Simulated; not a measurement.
Theory: DFT PBE, scalar-relativistic, plane waves, PAW. Settings: cutoff 420 eV, Γ-centred meshes spaced at most about 0.3 Å⁻¹, and about 0.25 Å⁻¹ or finer for metals (2π included), Gaussian smearing. No spin polarisation.

All energies are static (0 K, no zero-point motion).

Two relaxed structures of Al₃As:

A.

```
Al As
1.0
     4.12819    0.00000    0.00000
     0.00000    4.12819    0.00000
     0.00000    0.00000    4.12819
Al As
3 1
Direct
  0.50000 0.50000 0.00000
  0.50000 0.00000 0.50000
  0.00000 0.50000 0.50000
  0.00000 0.00000 0.00000
```

B.

```
Al As
1.0
    -2.02512    2.02512    4.25359
     2.02512   -2.02512    4.25359
     2.02512    2.02512   -4.25359
Al As
3 1
Direct
  0.50000 0.50000 0.00000
  0.25000 0.75000 0.50000
  0.75000 0.25000 0.50000
  0.00000 0.00000 0.00000
```

**Question.** Which arrangement of the elements on these sites is preferred, and by what margin?

**Answer.** They are level within the accuracy (4 meV/atom apart, with B the lower in these runs). The two share one framework of sites and differ in which element sits where. A has the Cu3Au (L1_2) type, space group Pm-3m (No. 221), 17.6 Å³/atom and no gap on its mesh; B has the TiAl3 (D0_22) type, space group I4/mmm (No. 139), 17.4 Å³/atom and no gap. Counting Al atoms around As (those within 1.25 times the shortest such distance or 1.15 times the sum of covalent radii; the shortest distance is added where it is long for a bond), A and B both have As 12 from 2.9 Å. Even the lower one lies +0.11 eV/atom against the reference forms of the elements (uncorrected), so neither is stable at this level. Both come from invented guesses. The lowest form computed isn't among them: it has space group R-3c (No. 167), 19.0 Å³/atom and lies 51 meV/atom below the best shown.

The k mesh leaves some 4 meV/atom of noise in the energy of each metallic cell. Cells relaxed within their symmetry can be saddle points.
